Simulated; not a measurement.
## LuN: single point, RPBE (computed with an electronic-structure code, plane waves, PAW)

```
Lu N
1.0
     0.00000    2.40268    2.40268
     2.40268    0.00000    2.40268
     2.40268    2.40268    0.00000
Lu N
1 1
Cartesian
  2.4027 2.4027 2.4027
  0.0000 0.0000 0.0000
```

Run with:

```bash
dft run input.yaml --threads 4 --pin off --max-ram 6144MiB --backend cpu --events-out ev --progress --plain --runs-dir out
```

input.yaml:

```yaml
crystal:
  lattice:
    - [0.0, 2.4026786294, 2.4026786294]
    - [2.4026786294, 0.0, 2.4026786294]
    - [2.4026786294, 2.4026786294, 0.0]
  atoms:
    - { symbol: Lu, position: [0.5, 0.5, 0.5] }
    - { symbol: "N", position: [0.0, 0.0, 0.0] }
basis:
  ecutwfc: 420
  ecutrho_ratio: 4
kpoints:
  mp_grid: { grid: [8, 8, 8] }
hamiltonian:
  xc: rpbe
scf:
  occupations: { method: gaussian, width: 0.05 }
output:
  forces: true
  stress: true
  eigenvalues: true
```

Output (shortened):

```
Engine: dft, aarch64-unknown-linux-gnu
Crystal: 2 atoms, lattice volume = 27.741 Å³
Basis set: ecut = 420 eV, 537 PW (Γ), exchange–correlation on 48×48×48 points (8 copies of the dense FFT grid, shifted against one another)
Bands: 19, of which v1, the nominal top of the filled ones, is band 15 counted from 1 (14 counted from 0)
Symmetry: 48 space group operations
Space group: Fm-3m (ITA 225), of the structure as read, at distance tolerance 3.0e-5 Å
k-points: 29 of 512
Initial wavefunctions: pseudopotential atomic-orbital guess
Functional: x = rpbe, c = pbe(β = 0.06672455060314922)
SCF iter   1: F=—  HF=-15133.651317 eV  |F-HF|=—  |Δ(HF+E_count)|=         —  Δρ=3.57e-3  dr2=3.47e-3  ethr=1.77e-3  ⟨swp⟩=5.3  Hψ=3109  notcnv=0
preconditioner: auto → none  [insulator: Δε(μ)=0.090 eV  Ē_g=14.398 eV  σ=0.050 eV  W_gap=0.80  n_scr=14 (ndim 8)  ℏωp=37.3 eV  f_vac=0.000  D(μ)=0.12/eV (n_scr^D=0)  ε∞_Penn≈7.7]
SCF iter   2: F=—  HF=-15133.648256 eV  |F-HF|=—  |Δ(HF+E_count)|=   3.06e-3  Δρ=1.39e-3  dr2=3.97e-4  ethr=1.16e-5  ⟨swp⟩=2.7  Hψ=1308  notcnv=0
SCF iter   3: F=—  HF=-15133.648261 eV  |F-HF|=—  |Δ(HF+E_count)|=   4.91e-6  Δρ=4.63e-4  dr2=3.39e-5  ethr=1.32e-6  ⟨swp⟩=2.1  Hψ=933  notcnv=0
SCF iter   4: F=—  HF=-15133.648246 eV  |F-HF|=—  |Δ(HF+E_count)|=   1.52e-5  Δρ=1.43e-4  dr2=2.13e-6  ethr=1.13e-7  ⟨swp⟩=3.3  Hψ=1266  notcnv=0
SCF iter   5: F=—  HF=-15133.648245 eV  |F-HF|=—  |Δ(HF+E_count)|=   1.06e-6  Δρ=3.04e-5  dr2=2.17e-7  ethr=7.09e-9  ⟨swp⟩=3.2  Hψ=1246  notcnv=0
SCF iter   6: F=-15133.648245 eV  HF=-15133.648245 eV  |F-HF|=1.36e-9  |Δ(HF+E_count)|=   3.89e-8  Δρ=7.61e-6  dr2=4.89e-9  ethr=3.33e-10  ⟨swp⟩=8.2  Hψ=3331  notcnv=0
SCF 1 converged in 6 iterations: F = -15133.648245 eV  dr2 = 4.89e-9
  greatest PAW one-centre occupation: 0.998 electrons in one spin orbital (limit 2), on the Lu atom at site 0 (counted from 0), in its partial waves of l = 0
SCF converged after 6 iterations
Free energy (F): -15133.648245 eV
Harris-Foulkes:  -15133.648245 eV  (|F-HF|=1.36e-9)
Internal energy: -15133.647989 eV  (E = F + TS)
E sigma→0 (E₀):  -15133.648117 eV
Entropy (-TS):   -0.000256 eV (-0.128 meV/atom)
Fermi energy:    16.362979 eV
--- Forces (eV/Å), atoms counted from 1 ---
  atom   1  Lu     0.00000000    -0.00000000    -0.00000000
  atom   2  N     -0.00000000    -0.00000000    -0.00000000
--- Stress (GPa, compression-positive) ---
       -0.275853      -0.000000      -0.000000
        0.000000      -0.275853       0.000000
       -0.000000       0.000000      -0.275853
  P = ⅓ Tr σ = -0.2759 GPa (-2.759 kbar)
```

In short: gap on the mesh 0.05 eV; pressure -0.3 GPa.

Time: 0.87 s on 4 threads of Arm Neoverse N1 (shared host), peak memory 0.3 GiB.

Caveats: spin–orbit coupling is left out; the cell typed comes from this study's own search for zero pressure.
